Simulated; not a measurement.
Crystal: F, diamond type, 2 atoms in the cell.

Level of theory: r²SCAN, all-electron LAPW, point nucleus in a development build.

k-mesh 12×12×12 Γ-centred; Fermi–Dirac smearing of 0.1 eV; no spin polarisation.

```
V (Å³/atom)   a (Å)  E − E(min) (meV/atom)  P (GPa)
     13.342  4.7435                   1.89     1.52
     13.777  4.7945                   0.00    -0.08
     14.212  4.8445                   2.03    -1.38
     14.647  4.8934                   7.27    -2.44
     15.082  4.9414                  15.11    -3.31
```

Task: Fit a third-order Birch–Murnaghan equation of state to the energies.

Result: V₀ = 13.754 Å³/atom (a₀ = 4.792 Å), B₀ = 46.0 GPa, B₀′ = 5.40.

This cubic structure is a model: it isn't the usual form of the substance at ambient conditions, and such phases are metastable or hypothetical. Spin polarisation is left out, and a magnetic state may lie lower.
